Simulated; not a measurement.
**Equation of state of lead, hcp**

All numbers below come from DFT, LDA (PW92), plane waves (420 eV) with PAW, scalar-relativistic. (PAW data from PBE, frozen cores regenerated.)

The cell is scaled uniformly from the relaxed one, with fractional coordinates and shape fixed. Energies are extrapolated to zero smearing, pressures are those at the given smearing. Magnetic state: spin not included.

| V (Å³/atom) | E − E₀ (meV/atom) | P (GPa) |
| --- | --- | --- |
| 25.400 | 92.4 | 9.40 |
| 26.555 | 39.1 | 5.61 |
| 27.709 | 10.0 | 2.62 |
| 28.864 | 0.1 | 0.25 |
| 30.019 | 5.4 | -1.63 |
| 31.173 | 22.8 | -3.12 |
| 32.328 | 49.8 | -4.30 |

**Question.** Fit a third-order Birch-Murnaghan equation.

**Answer.** V₀ = 29.00 Å³/atom, B₀ = 51 GPa, B₀′ = 4.8.

Run times: 7 timed runs behind this (inputs of 2 atoms) needed 1.7 to 2.9 s of wall time each (median 1.8 s), on 2 threads (processor not recorded). The program was a development build.
